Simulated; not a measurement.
The structure comes from a relaxation in the same program, started in the diamond type, and has space group Fd-3m. Whether it is a known phase or the ground state wasn't checked.

Fe: DFT, r2SCAN, all-electron LAPW, scalar-relativistic. What sets it apart from a plain run of this crystal: functional r2scan.

```yaml
crystal:
  lattice:
    - [0.0, 2.4361501015, 2.4361501015]
    - [2.4361501015, 0.0, 2.4361501015]
    - [2.4361501015, 2.4361501015, 0.0]
  atoms:
    - { symbol: Fe, position: [0.0, 0.0, 0.0], spin: 3.0 }
    - { symbol: Fe, position: [0.25, 0.25, 0.25], spin: 3.0 }
magnetization:
  spin_polarized: true
kpoints:
  mp_grid: { grid: [13, 13, 13] }
  band_path:
    path:
      - [0.0, 0.0, 0.0]
      - [0.5, 0.0, 0.5]
      - [0.625, 0.25, 0.625]
      - [0.375, 0.375, 0.75]
      - [0.0, 0.0, 0.0]
      - [0.5, 0.5, 0.5]
      - [0.5, 0.25, 0.75]
      - [0.5, 0.0, 0.5]
    npoints: 5
scf:
  occupations: { method: fermi_dirac, width: 0.03 }
hamiltonian:
  xc: r2scan
  pseudopotentials: { kind: all_electron, lapw: { basis_error: 0.00025 } }
output:
  forces: true
  stress: true
  eigenvalues: true
```

Output (standing set-up lines are left out):

```
Functional definition: r2SCAN
  parameter k0 = 0.174
  parameter k1 = 0.065
  parameter a1 = 4.9479
  exchange = r2scan_x(k0 = k0, k1 = k1, a1 = a1)
  correlation = r2scan_c
Basis set: ecut = 511.1536968389611 eV, 749 PW (Γ), exchange–correlation at level 3
Functional: x = r2scan, c = r2scan; τ floored in thin density (d = 2e-4 eV/Å³)
iter 1 solved again at ethr=1.50e-3 eV; its pass at ethr=1.00e-1 eV (dr2=6.61e-1 eV) is discarded
SCF iter   1: F=—  HF=-69275.840005 eV  |F-HF|=—  |Δ(HF+E_count)|=         —  Δρ=3.16e-2 (↑1.77e-2 ↓3.16e-2)  dr2=6.47e-1  dr2_τ=2.25e-1  dr2_m=5.94e-2  M=5.298 μB ∫|m|=5.310 μB  β_m=1.00  ethr=1.50e-3  ⟨swp⟩=2.1  Hψ=28820  notcnv=0
Mixer restart at iter 1: flushing history
preconditioner: auto → Kerker (q_TF=auto, 2.926 Å⁻¹)  [metal: Δε(μ)=0.024 eV  Ē_g=9.500 eV  σ=0.030 eV  W_gap=0.20  n_scr=14 (ndim 8)  ℏωp=27.6 eV  f_vac=0.000  D(μ)=3.27/eV (n_scr^D=58)]
spin=Collinear: Kerker preconditioning applied to the charge; magnetization (m = ρ↑ − ρ↓) channel mixes plain (no charge-response kernel on spin).
SCF iter   2: F=—  HF=-69276.172595 eV  |F-HF|=—  |Δ(HF+E_count)|=   3.33e-1  Δρ=2.34e-2 (↑1.38e-2 ↓2.34e-2)  dr2=3.74e-1  dr2_τ=7.45e-2  dr2_m=2.77e-2  M=4.836 μB ∫|m|=4.915 μB  β_m=1.00  ethr=1.47e-3  ⟨swp⟩=2.1  Hψ=14127  notcnv=0  κ⁻¹=1.0e0(r=1)
SCF iter   3: F=—  HF=-69276.285680 eV  |F-HF|=—  |Δ(HF+E_count)|=   1.13e-1  Δρ=2.24e-2 (↑1.29e-2 ↓2.24e-2)  dr2=2.42e-1  dr2_τ=1.47e-1  dr2_m=4.00e-2  M=4.288 μB ∫|m|=4.427 μB  β_m=1.00  ethr=8.50e-4  ⟨swp⟩=2.0  Hψ=14241  notcnv=0  κ⁻¹=1.0e0(r=1)
SCF iter   4: F=—  HF=-69278.181551 eV  |F-HF|=—  |Δ(HF+E_count)|=         —  Δρ=7.83e-2 (↑7.55e-2 ↓7.83e-2)  dr2=9.99e-2  dr2_τ=4.98e0  dr2_m=1.54e0  M=1.201 μB ∫|m|=1.564 μB  β_m=1.00  ethr=5.51e-4  ⟨swp⟩=2.6  Hψ=15328  notcnv=0
Mixer restart at iter 4: flushing history
SCF iter   5: F=—  HF=-69277.279403 eV  |F-HF|=—  |Δ(HF+E_count)|=   9.02e-1  Δρ=1.30e-2 (↑5.11e-3 ↓1.30e-2)  dr2=1.09e-1  dr2_τ=3.64e-1  dr2_m=9.48e-3  M=1.063 μB ∫|m|=1.281 μB  β_m=1.00  ethr=1.14e-4  ⟨swp⟩=3.0  Hψ=16912  notcnv=0
SCF iter   6: F=—  HF=-69277.202605 eV  |F-HF|=—  |Δ(HF+E_count)|=   7.68e-2  Δρ=7.65e-3 (↑4.83e-3 ↓7.65e-3)  dr2=3.35e-2  dr2_τ=3.85e-2  dr2_m=5.69e-3  M=0.929 μB ∫|m|=1.094 μB  β_m=1.00  ethr=1.14e-4  ⟨swp⟩=2.6  Hψ=14393  notcnv=0  κ⁻¹=1.0e0(r=1)
SCF iter   7: F=—  HF=-69277.209964 eV  |F-HF|=—  |Δ(HF+E_count)|=   7.36e-3  Δρ=5.42e-3 (↑3.71e-3 ↓5.42e-3)  dr2=2.10e-2  dr2_τ=1.14e-2  dr2_m=2.28e-3  M=0.812 μB ∫|m|=0.950 μB  β_m=1.00  ethr=7.61e-5  ⟨swp⟩=2.0  Hψ=14361  notcnv=0  κ⁻¹=3.1e-2(r=2)
SCF iter   8: F=—  HF=-69277.223330 eV  |F-HF|=—  |Δ(HF+E_count)|=         —  Δρ=2.47e-3 (↑2.22e-3 ↓2.47e-3)  dr2=9.79e-3  dr2_τ=1.03e-5  dr2_m=7.66e-6  M=0.647 μB ∫|m|=0.750 μB  β_m=1.00  ethr=4.78e-5  ⟨swp⟩=2.3  Hψ=15164  notcnv=0  defer=1  κ⁻¹=3.1e-2(r=2)
the basis was enlarged: its passes take 9.0 MiB over the memory plan, 2 of 2 planned eigensolver slots
SCF iter   9: F=—  HF=-69277.225022 eV  |F-HF|=—  |Δ(HF+E_count)|=   1.69e-3  Δρ=2.00e-3 (↑1.98e-3 ↓2.00e-3)  dr2=7.18e-3  dr2_τ=2.02e-5  dr2_m=1.57e-6  M=0.640 μB ∫|m|=0.741 μB  β_m=1.00  ethr=2.22e-5  ⟨swp⟩=2.0  Hψ=13841  notcnv=0  κ⁻¹=3.2e-4(r=3)
iter 10 solved again at ethr=4.15e-7 eV; its pass at ethr=1.63e-5 eV (dr2=1.83e-4 eV) is discarded
SCF iter  10: F=—  HF=-69277.229493 eV  |F-HF|=—  |Δ(HF+E_count)|=   4.47e-3  Δρ=4.42e-4 (↑4.42e-4 ↓4.38e-4)  dr2=1.83e-4  dr2_τ=9.47e-6  dr2_m=3.11e-6  M=0.626 μB ∫|m|=0.722 μB  β_m=1.00  ethr=4.15e-7  ⟨swp⟩=2.0  Hψ=25717  notcnv=0  κ⁻¹=2.7e-5(r=4)
SCF iter  11: F=—  HF=-69277.229726 eV  |F-HF|=—  |Δ(HF+E_count)|=   2.32e-4  Δρ=3.59e-4 (↑3.35e-4 ↓3.59e-4)  dr2=6.57e-5  dr2_τ=2.05e-6  dr2_m=1.50e-7  M=0.622 μB ∫|m|=0.718 μB  β_m=1.00  ethr=4.15e-7  ⟨swp⟩=3.0  Hψ=14641  notcnv=0  κ⁻¹=5.7e-6(r=5)
SCF iter  12: F=—  HF=-69277.229938 eV  |F-HF|=—  |Δ(HF+E_count)|=   2.12e-4  Δρ=1.26e-4 (↑1.26e-4 ↓1.11e-4)  dr2=8.93e-6  dr2_τ=3.25e-6  dr2_m=2.01e-7  M=0.624 μB ∫|m|=0.721 μB  β_m=1.00  ethr=1.49e-7  ⟨swp⟩=3.0  Hψ=15606  notcnv=0  κ⁻¹=1.9e-6(r=6)
SCF iter  13: F=—  HF=-69277.229968 eV  |F-HF|=—  |Δ(HF+E_count)|=   2.99e-5  Δρ=2.95e-5 (↑2.60e-5 ↓2.95e-5)  dr2=2.68e-7  dr2_τ=1.43e-7  dr2_m=3.48e-8  M=0.627 μB ∫|m|=0.724 μB  β_m=1.00  ethr=2.03e-8  ⟨swp⟩=3.0  Hψ=15236  notcnv=0  κ⁻¹=4.8e-7(r=7)
SCF iter  14: F=—  HF=-69277.229970 eV  |F-HF|=—  |Δ(HF+E_count)|=   2.75e-6  Δρ=1.91e-5 (↑1.91e-5 ↓1.28e-5)  dr2=8.30e-8  dr2_τ=1.27e-7  dr2_m=1.84e-8  M=0.627 μB ∫|m|=0.724 μB  β_m=1.00  ethr=6.10e-10  ⟨swp⟩=3.0  Hψ=15229  notcnv=0  κ⁻¹=6.2e-8(r=8)
SCF iter  15: F=—  HF=-69277.229971 eV  |F-HF|=—  |Δ(HF+E_count)|=   9.53e-7  Δρ=5.54e-6 (↑5.54e-6 ↓3.50e-6)  dr2=1.09e-8  dr2_τ=4.41e-10  dr2_m=6.72e-10  M=0.626 μB ∫|m|=0.723 μB  β_m=1.00  ethr=1.89e-10  ⟨swp⟩=3.0  Hψ=15476  notcnv=0  κ⁻¹=3.4e-7(r=8)
SCF iter  16: F=-69277.229971 eV  HF=-69277.229971 eV  |F-HF|=2.59e-8  |Δ(HF+E_count)|=   6.99e-8  Δρ=3.14e-6 (↑2.49e-6 ↓3.14e-6)  dr2=4.74e-9  dr2_τ=3.61e-10  dr2_m=6.87e-11  M=0.626 μB ∫|m|=0.723 μB  ethr=2.49e-11  ⟨swp⟩=3.0  Hψ=15224  notcnv=0
SCF 1 converged in 16 iterations: F = -69277.229971 eV  dr2 = 4.74e-9
at 1 of the mixer's solves, the last at iteration 3, it left a direction of its history that read negative out of its fit and stepped the other way along it
NSCF: frozen V_eff on 36 k-points
this state was not tested for a lower state beside it, because the mixer in use, unlike msr1, does not test its closes by its own steps (another_mixer; see scf.mixing.algorithm and scf.lower_state_search)
SCF converged after 16 iterations
Magnetization: 0.6257 μB (22.3129 up, 21.6871 down)
Absolute magnetization: 0.7230 μB (∫|ρ↑−ρ↓|)
Spin contamination: 0.0344 ħ² per cell (⟨S²⟩ above its minimum at these occupations)
Per-site moments (μB) at R_I (Å): [(0.33194268823495143, 1.0548839219465163), (0.33194268823495143, 1.0548839219465163)]
Free energy (F): -69277.229971 eV
Harris-Foulkes:  -69277.229971 eV  (|F-HF|=2.59e-8)
Internal energy: -69277.223209 eV  (E = F + TS)
E sigma→0 (E₀):  -69277.226590 eV
Entropy (-TS):   -0.006762 eV (-3.381 meV/atom)
Fermi energy:    13.622065 eV
--- Per-component energies (eV) ---
  E_band       = -8829.731339
  E_kinetic    = 70225.954761
  E_xc         = -3054.815046
  E_electrostatic = -136448.362925  (all electrons and nuclei)
  E_smearing   = -0.006762  (= −TS)
  E_closure    = 0.000000  (closes the sum)
  Σ components = -69277.229971   (vs F -69277.229971, Δ=0.00e0)
  Basis errors (estimates in eV, not in F): energy 1.8e-4 per atom: plane waves 1.7e-4 (1.0e-4 summed), levels above the bands 2.0e-216, relativity 1.0e-7, radial functions 8.1e-6, core shells 7.2e-8; eigenvalues (radial functions only) 1.1e-7; not estimated: angular momenta, meshes, grids; target (lapw.basis_error) 2.5e-4; muffin-tin radii Fe 1.055 Å
--- Forces (eV/Å), atoms counted from 1 ---
  atom   1  Fe    -0.00000000     0.00000000    -0.00000000
  atom   2  Fe     0.00000000     0.00000000     0.00000000
  max |Σ_I F_I| component: 1.02e-16 eV/Å
--- Stress (GPa, compression-positive) ---
       -5.096347       0.000000      -0.000000
        0.000000      -5.096347       0.000000
       -0.000000       0.000000      -5.096347
  P = ⅓ Tr σ = -5.0963 GPa (-50.963 kbar)
--- Band table (eV; the first three rows and the last of 168) ---
  k-point 0 ↑: bands = ["-684.0849", "-684.0849", "-684.0849", "-684.0849", "-684.0849", "-684.0849", "-77.0429", "-76.6354", "-41.8973", "-41.8973", "-41.8973", "-41.2805", "-41.2805", "-41.2805", "6.6073", "10.3555", "10.3555", "10.9037", "10.9037", "10.9037", "13.1386", "13.1386", "13.1386", "14.4115", "14.4115", "28.3143", "28.3143", "28.3143", "28.5476", "28.5476"]
  k-point 1 ↑: bands = ["-684.0849", "-684.0849", "-684.0849", "-684.0849", "-684.0849", "-684.0849", "-77.0385", "-76.6399", "-41.9016", "-41.9016", "-41.8966", "-41.2818", "-41.2761", "-41.2761", "6.7341", "10.3183", "10.3183", "10.9122", "10.9750", "10.9750", "13.0685", "13.1143", "13.1143", "14.4254", "14.4254", "26.0148", "27.4415", "27.4415", "29.2174", "29.5571"]
  k-point 2 ↑: bands = ["-684.0849", "-684.0849", "-684.0849", "-684.0849", "-684.0849", "-684.0849", "-77.0258", "-76.6528", "-41.9134", "-41.9134", "-41.8948", "-41.2855", "-41.2644", "-41.2644", "7.1070", "10.2633", "10.2633", "10.9443", "11.1135", "11.1135", "12.8684", "13.0660", "13.0660", "14.4577", "14.4577", "23.5525", "26.5944", "26.5944", "28.6266", "30.7930"]
  k-point 83 ↓: bands = ["-683.9100", "-683.9100", "-683.9100", "-683.9100", "-683.9100", "-683.9100", "-76.3479", "-76.3103", "-41.5501", "-41.5379", "-41.1294", "-41.0503", "-40.6384", "-40.6280", "9.9986", "10.0707", "11.5014", "11.5303", "12.0587", "12.2123", "12.6947", "13.0124", "15.2123", "15.2673", "16.3381", "17.3036", "17.5680", "18.2353", "29.1658", "29.9685"]
```

Other magnetic orders may lie lower; this is the state that the run reached.

Timing: the run behind this (2 atoms in its input) took 3.2 min of wall time on one thread (processor not recorded). The program was a development build.
